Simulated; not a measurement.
## Energy ranking of HfGa2As2 structures

Theory: DFT PBE, scalar-relativistic, plane waves, PAW. Settings: cutoff 420 eV, Γ-centred meshes spaced at most about 0.3 Å⁻¹, and about 0.25 Å⁻¹ or finer for metals (2π included), Gaussian smearing. No spin polarisation.

The zero of energy is the elements' standard structures at the same level; no fitted shifts are applied.

These are static total energies at zero pressure. Larger cells and other orderings weren't all tried, so the list isn't exhaustive. For metals, differences of a few meV/atom aren't resolved. Weakly bound directions are ill-defined at this level, which has no dispersion term (P-3m1), and this can change margins and order among such cells. Spin–orbit coupling, which can matter for Hf, is left out. The reference form of As is held partly by dispersion forces, which this level lacks.

Invented guesses were relaxed alike, and ends that match in structure were merged. ΔE counts from the first row. Coordination counts As atoms around Ga and Hf (those within 1.25 times the shortest such distance or 1.15 times the sum of covalent radii, 1.27 where that leaves under three; the shortest distance is added where it exceeds 1.18 times the sum of covalent radii). The ends were matched against large subsets of the Crystallography Open Database and the Materials Project, so a missing match doesn't prove that a structure is unreported.

```tsv
#	reached from	type and space group	atoms	Å³/atom	coordination	ΔE (meV/atom)	gap on mesh (eV)	in databases
1	EuZn2As2 type (P-3m1)	P-3m1 (No. 164)	5	22.0	Hf 6, Ga 3	0	0.00	no match
2	CeMg2Si2 type (P4/mmm)	P4/mmm (No. 123)	5	20.0	Hf 8, Ga 4 from 3.1 Å	175	0.00	no match
3	BaNi2Ge2 type (I4/mmm)	I4/mmm (No. 139)	5	20.2	Hf 8, Ga 4 from 3.1 Å	181	0.00	no match
4	random cell	P6mm (No. 183)	5	20.2	Hf 6, Ga 2	258	0.00	no match
5	Sr2ZnSb2 type (P-6m2)	P-6m2 (No. 187)	5	21.6	Hf 6, Ga 6 from 3.1 Å	368	0.00	no match
6	SmZn2Ga2 type (I4/mmm)	I4/mmm (No. 139)	5	20.2	Hf 8 from 4.0 Å, Ga 4 from 2.9 Å	558	0.00	no match
7	random cell	P6/mmm (No. 191)	5	28.4	Hf 12 from 5.0 Å, Ga 6 from 3.0 Å	1306	0.00	no match
```

The lowest: Space group P-3m1 (No. 164), trigonal, a = 3.792 Å, c = 8.844 Å. Hf has 6 As at 2.74 Å; Ga is surrounded by 3 As at 2.72 Å and 3 Ga at 3.20 Å; As has 3 Ga at 2.72 Å and 3 Hf at 2.74 Å. Its energy over the elements is −0.35 eV/atom. A negative formation energy is needed for stability but isn't enough: competing phases decide. An observed structure of this formula, if there is one, may be missing.

```cif
data_structure
_symmetry_space_group_name_H-M 'P-3m1'
_symmetry_Int_Tables_number 164
_cell_length_a 3.7920
_cell_length_b 3.7920
_cell_length_c 8.8439
_cell_angle_alpha 90.000
_cell_angle_beta 90.000
_cell_angle_gamma 120.000
_cell_volume 110.13
loop_
_atom_site_label
_atom_site_type_symbol
_atom_site_symmetry_multiplicity
_atom_site_Wyckoff_symbol
_atom_site_fract_x
_atom_site_fract_y
_atom_site_fract_z
_atom_site_occupancy
Hf1 Hf 1 a 0.00000 0.00000 0.00000 1
Ga1 Ga 2 d 0.66667 0.33333 0.36819 1
As1 As 2 d 0.66667 0.33333 0.81355 1
```

The second: Space group P4/mmm (No. 123), tetragonal, a = 3.616 Å, c = 7.661 Å. Hf has 8 As at 2.90 Å; around Ga lie 4 Ga at 2.56 Å and 4 As at 3.05 Å; As is surrounded by 1 As at 2.75 Å, 4 Hf at 2.90 Å, 4 Ga at 3.05 Å and 4 As at 3.62 Å. Counting As atoms around Ga and Hf, the first has Hf 6, Ga 3 and the second has Hf 8, Ga 4 from 3.1 Å. Shaken at random and relaxed again, row 1 came back. Cells without such a test can be saddle points. Some structure types and database cells were kept out of the candidates from the start, so a known form may be missing.
